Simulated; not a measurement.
An input:

```yaml
crystal:
  lattice:
    - [2.7675911103, 0.0, 0.0]
    - [-1.3837955552, 2.3968042088, 0.0]
    - [0.0, 0.0, 9.1540537644]
  atoms:
    - { symbol: Pd, position: [1.0, 1.0, 0.0], spin: 0.387 }
    - { symbol: Pd, position: [1.0, 1.0, 0.5], spin: 0.387 }
    - { symbol: Pd, position: [0.3333333333, 0.6666666667, 0.25], spin: 0.395 }
    - { symbol: Pd, position: [0.6666666667, 0.3333333333, 0.75], spin: 0.395 }
hamiltonian:
  xc: rpbe
  pseudopotentials:
    kind: paw
    paw:
      Pd: "pseudopotentials/Pd.paw"
basis:
  ecutwfc: 420
  fft_grid_basis: typed
kpoints:
  mp_grid: { grid: [14, 14, 4], shift: [0, 0, 0] }
magnetization:
  spin_polarized: true
scf:
  occupations: { method: fermi_dirac, width: 0.05 }
  lower_state_search: "off"
output:
  stress: true
  write_density: true
  write_potential: true
  elf: true
  volumetric_format: npy
```

Output

```
Engine: dft, x86_64-unknown-linux-gnu
Pseudopotentials: kind: paw
Pseudopotential: Pd, paw, valence charge 18, recommended cutoff 420 eV (normal) 
Functional definition: RPBE
  parameter kappa = 0.804
  parameter beta = 0.06672455060314922
  exchange = rpbe_x(kappa = kappa, mu = beta*pi^2/3)
  correlation = pbe_c(beta = beta)
Crystal: 4 atoms, lattice volume = 60.722 Å³
Basis set: ecut = 420 eV, 1183 PW (Γ)
Bands: 45, of which v1, the nominal top of the filled ones, is band 36 counted from 1 (35 counted from 0)
Symmetry: 24 space group operations
Space group: P63/mmc (ITA 194), of the structure as read, at distance tolerance 3.9e-5 Å
Magnetic group: BNS 194.263 (UNI 1493), of the structure as read, at distance tolerance 3.9e-5 Å
k-points: 72 of 784
Non-local potential: Pd, projectors of the file, l = 0: 2, l = 1: 2, l = 2: 2, l = 3: 1
PAW form: soft (Blöchl's): semilocal exchange-correlation on the pseudo side does not see the compensation charge
PAW frozen core: Pd, regenerated for the run's functional, and the local potential with it (the file was generated under x = pbe(κ = 0.804, μ = 0.2195149727645171), c = pbe(β = 0.06672455060314922))
PAW one-centre angular grid: Pd, 590 points (default); XC on 64 Gauss nodes
Initial density: superposition of atomic densities (chi_scale 0.1, normalization cell)
Starting moments: Σ|m| = 1.564 μB on 4 of 4 sites
Initial wavefunctions: pseudopotential atomic-orbital guess
Functional: x = rpbe, c = pbe(β = 0.06672455060314922)
SCF iter   1: F=—  HF=-27925.369220 eV  |F-HF|=—  |Δ(HF+E_count)|=         —  Δρ=7.54e-2 (↑7.54e-2 ↓6.87e-2)  dr2=1.27e1  dr2_m=2.44e-2  M=1.250 μB ∫|m|=1.268 μB  β_m=0.30  ethr=3.10e-3  ⟨swp⟩=6.1  Hψ=24373  notcnv=0  defer=54
spin=Collinear: Kerker preconditioning applied to the charge; magnetization (m = ρ↑ − ρ↓) channel mixes plain (no charge-response kernel on spin).
SCF iter   2: F=—  HF=-27923.238136 eV  |F-HF|=—  |Δ(HF+E_count)|=    2.13e0  Δρ=4.36e-2 (↑4.36e-2 ↓4.15e-2)  dr2=4.43e0  dr2_m=1.03e-2  M=1.269 μB ∫|m|=1.302 μB  β_m=0.30  ethr=3.10e-3  ⟨swp⟩=2.0  Hψ=10986  notcnv=0  defer=337
SCF iter   3: F=—  HF=-27922.189664 eV  |F-HF|=—  |Δ(HF+E_count)|=    1.05e0  Δρ=1.61e-2 (↑1.28e-2 ↓1.61e-2)  dr2=1.99e-1  dr2_m=4.56e-3  M=1.295 μB ∫|m|=1.337 μB  β_m=0.30  ethr=3.10e-3  ⟨swp⟩=2.3  Hψ=10364  notcnv=0  defer=337
SCF iter   4: F=—  HF=-27922.211298 eV  |F-HF|=—  |Δ(HF+E_count)|=   2.16e-2  Δρ=5.42e-3 (↑3.75e-3 ↓5.42e-3)  dr2=3.20e-2  dr2_m=2.50e-3  M=1.300 μB ∫|m|=1.350 μB  β_m=0.30  ethr=2.77e-4  ⟨swp⟩=2.6  Hψ=12615  notcnv=0  defer=364
SCF iter   5: F=—  HF=-27922.219069 eV  |F-HF|=—  |Δ(HF+E_count)|=   7.77e-3  Δρ=2.77e-3 (↑2.77e-3 ↓1.87e-3)  dr2=2.96e-3  dr2_m=1.37e-3  M=1.305 μB ∫|m|=1.362 μB  β_m=1.00  ethr=4.45e-5  ⟨swp⟩=1.3  Hψ=7144  notcnv=0  defer=364
...
iter 16 did not close the SCF: its close was put off for a magnetic moment that had not settled (scf_convergence_deferred on its scf_iter line)
SCF iter  16: F=-27922.223180 eV  HF=-27922.223180 eV  |F-HF|=5.24e-10  |Δ(HF+E_count)|=   3.26e-8  Δρ=2.79e-6 (↑2.24e-6 ↓2.79e-6)  dr2=3.83e-9  dr2_m=2.25e-9  M=1.445 μB ∫|m|=1.539 μB  β_m=0.89  ethr=1.70e-11  ⟨swp⟩=4.2  Hψ=32148  notcnv=0
SCF iter  17: F=-27922.223180 eV  HF=-27922.223180 eV  |F-HF|=3.82e-10  |Δ(HF+E_count)|=   2.94e-9  Δρ=7.24e-7 (↑2.68e-7 ↓7.24e-7)  dr2=5.25e-10  dr2_m=9.52e-11  M=1.446 μB ∫|m|=1.540 μB  ethr=5.31e-12  ⟨swp⟩=4.0  Hψ=30426  notcnv=0
SCF 1 converged in 17 iterations: F = -27922.223180 eV  dr2 = 5.25e-10
SCF converged after 17 iterations
Magnetization: 1.4455 μB (36.7228 up, 35.2772 down)
Absolute magnetization: 1.5395 μB (∫|ρ↑−ρ↓|, with the PAW one-centre terms)
Spin contamination: 0.0047 ħ² per cell (⟨S²⟩ above its minimum at these occupations)
Per-site moments (μB) at R_I (Å): [(0.3678406628233196, 1.141631332996897), (0.36784066282331934, 1.141631332996897), (0.37566554802857677, 1.141631332996897), (0.375665548028577, 1.141631332996897)]
Free energy (F): -27922.223180 eV
Harris-Foulkes:  -27922.223180 eV  (|F-HF|=3.82e-10)
Internal energy: -27922.160791 eV  (E = F + TS)
E sigma→0 (E₀):  -27922.191986 eV
Entropy (-TS):   -0.062389 eV (-15.597 meV/atom)
Fermi energy:    19.197245 eV
--- Per-component energies (eV) ---
  E_band       = -584.382955
  E_kinetic    = 2054.692565
  E_local      = -7159.263630  (includes V_loc(G=0)·N_el)
  E_nonlocal   = 865.613188
  E_hartree    = 2908.200414
  E_xc         = -675.356735
  E_vxc        = -846.048929  (∫ρ·V_xc dr)
  E_paw        = -15031.660457  (= ΣΔE_a)
  E_vpaw       = -1315.778135  (= ΣTr[D̂ρ^β])
  E_aug_tail   = 0.000898  (compensation charges beyond the density's cutoff)
  E_ewald      = -10883.951668
  E_core_change = -0.435366  (= ΣΔE_core)
  E_smearing   = -0.062389  (= −TS)
  E_closure    = -0.000000  (closes the sum)
  Σ components = -27922.223180   (vs F -27922.223180, Δ=0.00e0)
--- Stress (GPa, compression-positive) ---
        7.345114       0.000000       0.000000
        0.000000       7.345114       0.000000
        0.000000       0.000000       6.221752
  P = ⅓ Tr σ = 6.9707 GPa (69.707 kbar)
--- Band table (eV; the first three rows and the last of 144) ---
  k-point 0 ↑: bands = ["-65.0154", "-65.0015", "-64.9794", "-64.9654", "-30.8798", "-30.7213", "-30.6845", "-30.6059", "-30.6059", "-30.5873", "-30.5873", "-30.5732", "-30.5732", "-30.5546", "-30.5546", "-30.5228", "12.2734", "13.8604", "13.8700", "14.0032", "16.2444", "16.3047", "16.3051", "16.3051", "16.3305", "16.3305", "16.3436", "16.5847", "16.5847", "16.6529", "16.6529", "17.6148", "17.6148", "18.0447", "18.0447", "18.3652", "18.3652", "18.9049", "18.9049", "20.1702", "26.0129", "33.0578", "33.2039", "35.9926", "36.1205"]
  k-point 1 ↑: bands = ["-65.0139", "-65.0044", "-64.9764", "-64.9670", "-30.8666", "-30.7731", "-30.6323", "-30.6041", "-30.6041", "-30.5920", "-30.5920", "-30.5685", "-30.5685", "-30.5564", "-30.5564", "-30.5365", "12.4092", "13.3515", "14.0292", "14.0888", "16.0781", "16.2049", "16.3337", "16.3337", "16.3630", "16.3630", "16.5432", "16.5432", "16.6038", "16.6038", "17.1020", "17.6768", "17.6768", "17.9637", "17.9637", "18.4761", "18.4761", "18.8416", "18.8416", "19.5474", "26.8330", "30.8920", "34.9438", "36.1133", "36.3197"]
  k-point 2 ↑: bands = ["-65.0097", "-65.0097", "-64.9711", "-64.9711", "-30.8290", "-30.8290", "-30.5991", "-30.5991", "-30.5991", "-30.5991", "-30.5752", "-30.5752", "-30.5614", "-30.5614", "-30.5614", "-30.5614", "12.7960", "12.7960", "14.0856", "14.0856", "16.1152", "16.1152", "16.3943", "16.3943", "16.3943", "16.3943", "16.5135", "16.5135", "16.5135", "16.5135", "17.8167", "17.8167", "17.8167", "17.8167", "18.2987", "18.2987", "18.6761", "18.6761", "18.6761", "18.6761", "28.6783", "28.6783", "35.9558", "35.9558", "36.3802"]
  k-point 71 ↓: bands = ["-64.6546", "-64.6546", "-64.6383", "-64.6383", "-30.5280", "-30.5280", "-30.5058", "-30.5058", "-30.4603", "-30.4603", "-30.4356", "-30.4356", "-30.3362", "-30.3362", "-30.3125", "-30.3125", "15.0196", "15.0196", "15.4191", "15.4191", "15.6552", "15.6552", "15.9147", "15.9147", "16.5828", "16.5828", "16.6362", "16.6362", "17.5465", "17.5465", "18.1238", "18.1238", "18.9932", "18.9932", "19.2220", "19.2220", "24.8093", "24.8093", "25.4095", "25.4095", "27.0020", "27.0020", "28.7990", "28.7990", "29.8954"]
```

Run time: the RPBE equation of state behind this (4 atoms in its input) took 26 s of wall time on 2 threads (processor not recorded). The program was a development build.
